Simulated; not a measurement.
The elements of this relaxed trial crystal are hidden behind letters.

```
lattice vectors (Å)
  -1.4207    1.4207   11.4590
   1.4207   -1.4207   11.4590
   1.4207    1.4207  -11.4590
fractional positions
X 0.4082 0.4082 0.0000
X 0.5918 0.5918 0.0000
Z 0.7968 0.7968 0.0000
Z 0.0000 0.0000 0.0000
Z 0.2032 0.2032 0.0000
Q 0.8730 0.8730 0.0000
Q 0.5000 0.5000 0.0000
Q 0.1270 0.1270 0.0000
Q 0.7147 0.7147 0.0000
Q 0.2853 0.2853 0.0000
```

These are results of an electronic-structure code, DFT PBE, scalar-relativistic, plane waves, PAW, not measurements. The final run on the 10-atom cell used 420 eV, a Γ-centred 18×18×18 mesh, 0.10 eV smearing and no spin polarisation.

* Space group: I4/mmm (No. 139)
* Conventional cell: a = 2.841 Å, c = 22.918 Å
* Volume per atom: 9.25 Å³
* Density: 4.49 g/cm³
* Energy over the elements: −0.56 eV/atom
* Gap on the 18×18×18 mesh of the 10-atom cell: 0 eV (a metal)

Energies are uncorrected and count from the elements' standard states at the same level.

**Question.** X is a d-block element of period 4, Z is a p-block element of period 3 and Q is a p-block element of period 2. Which elements are they?

**Answer.** X = Ti, Z = Si, Q = N, so the formula is Ti2Si3N5. Density times volume gives a mean mass of 4.49 × 9.25/1.6605 = 25.0 u per atom, and this set has 25.0 u. Ti is surrounded by 5 N at 2.10–2.17 Å, 1 N at 2.82 Å, 4 Ti at 2.84 Å and 4 Si at 2.91 Å; Si on a site of symmetry 4mm is surrounded by 1 N at 1.75 Å, 1 N at 1.88 Å and 4 N at 2.03 Å; N on a site of symmetry 4mm has 1 Si at 1.75 Å and 4 Ti at 2.17 Å; 3 more sites not described. Other sets within the hints have nearly the same mass, so mass alone doesn't settle it; this one was computed.

A structure relaxed within its symmetry needn't be a true minimum.

Wall-clock times with 10 atoms in the input, where recorded: PBE single point, 61 s; PBE cell relaxation (2 runs), 9.1 to 10 min each. They ran on 4 threads of Intel Xeon at 2.5 GHz (Skylake/Cascade Lake). Launch command: `dft run input.yaml --threads 4 --pin off --max-ram 8192MiB --backend cpu --events-out ev --progress --plain --runs-dir out`. The times give a sense of scale, and aren't a controlled comparison. The hosts were shared, and the program was a development build.
